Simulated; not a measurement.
An input:

```yaml
crystal:
  lattice:
    - [3.168480985, 0.0, 0.0]
    - [0.0, 3.168480985, 0.0]
    - [0.0, 0.0, 3.168480985]
  atoms:
    - { symbol: Lu, position: [0.0, 0.0, 0.0] }
hamiltonian:
  xc: lda
  pseudopotentials:
    kind: paw
    paw:
      Lu: "pseudopotentials/Lu.paw"
basis:
  ecutwfc: 420
  fft_grid_basis: typed
kpoints:
  mp_grid: { grid: [12, 12, 12], shift: [0, 0, 0] }
magnetization:
  spin_polarized: false
scf:
  occupations: { method: fermi_dirac, width: 0.1 }
  lower_state_search: "off"
output:
  stress: true
```

and its output:

```
Warning: the record states the generating functional pbe (its physics header spells it `PBE`), which answers neither for hamiltonian.xc's functional nor for the lda family's — results may be inconsistent (PPs are generated against a specific XC)
Engine: dft, aarch64-unknown-linux-gnu
Pseudopotentials: kind: paw
Pseudopotential: Lu, paw, valence charge 25, recommended cutoff 420 eV (normal) 
Functional definition: SPW92
  exchange = slater_x
  correlation = pw_c
Crystal: 1 atoms, lattice volume = 31.809 Å³
Basis set: ecut = 420 eV, 619 PW (Γ)
Bands: 17, of which v1, the nominal top of the filled ones, is band 13 counted from 1 (12 counted from 0)
Symmetry: 48 space group operations
Space group: Pm-3m (ITA 221), of the structure as read, at distance tolerance 3.2e-5 Å
k-points: 84 of 1728
Non-local potential: Lu, projectors of the file, l = 0: 3, l = 1: 2, l = 2: 2, l = 3: 3
PAW form: soft (Blöchl's): semilocal exchange-correlation on the pseudo side does not see the compensation charge
PAW frozen core: Lu, regenerated for the run's functional, and the local potential with it (the file was generated under x = pbe(κ = 0.804, μ = 0.2195149727645171), c = pbe(β = 0.06672455060314922))
PAW one-centre angular grid: Lu, 590 points (default); XC on 64 Gauss nodes
Initial density: superposition of atomic densities (neutral atoms: chi_scale 0, normalization atom), corrected by the library's trained network
Initial wavefunctions: pseudopotential atomic-orbital guess
Functional: x = slater, c = lda
SCF iter   1: F=—  HF=-14492.133438 eV  |F-HF|=—  |Δ(HF+E_count)|=         —  Δρ=6.38e-3  dr2=2.01e-2  ethr=1.77e-3  ⟨swp⟩=5.2  Hψ=7866  notcnv=0
SCF iter   2: F=—  HF=-14492.128669 eV  |F-HF|=—  |Δ(HF+E_count)|=   4.77e-3  Δρ=4.69e-3  dr2=9.55e-3  ethr=8.04e-5  ⟨swp⟩=2.0  Hψ=3194  notcnv=0
SCF iter   3: F=—  HF=-14492.124709 eV  |F-HF|=—  |Δ(HF+E_count)|=   3.96e-3  Δρ=2.39e-3  dr2=2.54e-3  ethr=3.82e-5  ⟨swp⟩=2.0  Hψ=2074  notcnv=0
SCF iter   4: F=—  HF=-14492.124192 eV  |F-HF|=—  |Δ(HF+E_count)|=   5.17e-4  Δρ=7.03e-4  dr2=1.66e-4  ethr=1.01e-5  ⟨swp⟩=3.0  Hψ=2551  notcnv=0
SCF iter   5: F=—  HF=-14492.124119 eV  |F-HF|=—  |Δ(HF+E_count)|=   7.28e-5  Δρ=1.90e-4  dr2=5.40e-6  ethr=6.62e-7  ⟨swp⟩=2.0  Hψ=2277  notcnv=0
SCF iter   6: F=—  HF=-14492.124116 eV  |F-HF|=—  |Δ(HF+E_count)|=   3.14e-6  Δρ=7.61e-5  dr2=1.05e-6  ethr=2.16e-8  ⟨swp⟩=3.4  Hψ=3333  notcnv=0
SCF iter   7: F=-14492.124116 eV  HF=-14492.124116 eV  |F-HF|=9.64e-9  |Δ(HF+E_count)|=   1.14e-7  Δρ=1.84e-5  dr2=4.83e-8  ethr=4.00e-10  ⟨swp⟩=5.3  Hψ=8444  notcnv=0
SCF 1 converged in 7 iterations: F = -14492.124116 eV  dr2 = 4.83e-8
SCF converged after 7 iterations
Free energy (F): -14492.124116 eV
Harris-Foulkes:  -14492.124116 eV  (|F-HF|=9.64e-9)
Internal energy: -14492.058708 eV  (E = F + TS)
E sigma→0 (E₀):  -14492.091412 eV
Entropy (-TS):   -0.065408 eV (-65.408 meV/atom)
Fermi energy:    12.034573 eV
--- Per-component energies (eV) ---
  E_band       = -54.500258
  E_kinetic    = 417.647114
  E_local      = -7090.985929  (includes V_loc(G=0)·N_el)
  E_nonlocal   = 589.683720
  E_hartree    = 2971.075429
  E_xc         = -214.927782
  E_vxc        = -255.989273  (∫ρ·V_xc dr)
  E_paw        = -7137.328836  (= ΣΔE_a)
  E_vpaw       = 342.989826  (= ΣTr[D̂ρ^β])
  E_aug_tail   = 0.000030  (compensation charges beyond the density's cutoff)
  E_ewald      = -4029.541089
  E_core_change = 2.318635  (= ΣΔE_core)
  E_smearing   = -0.065408  (= −TS)
  E_closure    = -0.000000  (closes the sum)
  Σ components = -14492.124116   (vs F -14492.124116, Δ=0.00e0)
--- Stress (GPa, compression-positive) ---
       -3.178794       0.000000       0.000000
       -0.000000      -3.178794       0.000000
        0.000000       0.000000      -3.178794
  P = ⅓ Tr σ = -3.1788 GPa (-31.788 kbar)
```

The run behind this took 1.4 s on 2 threads (processor not recorded). The program was a development build.
